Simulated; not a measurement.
## CaHBr: rattling a relaxed structure

The structure comes from a generated guess, relaxed at this level; another structure or a mixture of phases may lie lower.

Level of theory: DFT PBE, scalar-relativistic, plane waves, PAW. Plane waves to 420 eV, a k mesh through Γ of 6×6×1 on the computed 6-atom cell and Gaussian smearing (0.02 eV); no spin polarisation.

The cell below (6 atoms, layer group p4/nmm (No. 64)) is relaxed within its symmetry. The sheet is periodic along a and b; c holds vacuum.

```xyz
6
Lattice="3.8296 0.0000 0.0000 0.0000 3.8296 0.0000 0.0000 0.0000 34.2425" Properties=species:S:1:pos:R:3 pbc="T T F"
Ca    0.0000    1.9148   11.2972
Ca    1.9148    0.0000    8.7028
H     0.0000    0.0000   10.0000
H     1.9148    1.9148   10.0000
Br    1.9148    0.0000   12.6771
Br    0.0000    1.9148    7.3229
```

For the test a repeat of it with 12 atoms (edges 7.66, 3.83 Å) was strained at random (σ = 1.5 % a component), the atoms were moved at random (σ = 0.10 Å), and all was relaxed again on a coarse 2×4×1 mesh (in the run’s order of axes) with 0.10 eV smearing, with no symmetry imposed.

Question: Is the structure stable against such a distortion?

Answer: It returns, within 1 meV/atom of the unmoved cell on that mesh and with the same symmetry when read at 0.1 Å. So it is stable against the distortions that fit this cell and that this random move excites. Modes that don't fit the cell aren't tested.

Wall-clock times, where recorded: PBE single point (12 atoms), 32 s; PBE cell relaxation (2 runs, 6 to 12 atoms), 61 s to 3 min each. They ran on one thread of Arm Neoverse V1. Launch command: `dft run input.yaml --threads 1 --pin off --max-ram 2048MiB --backend cpu --events-out ev --progress --plain --runs-dir out`. The times give a sense of scale, and aren't a controlled comparison. The hosts were shared, and the program was a development build.
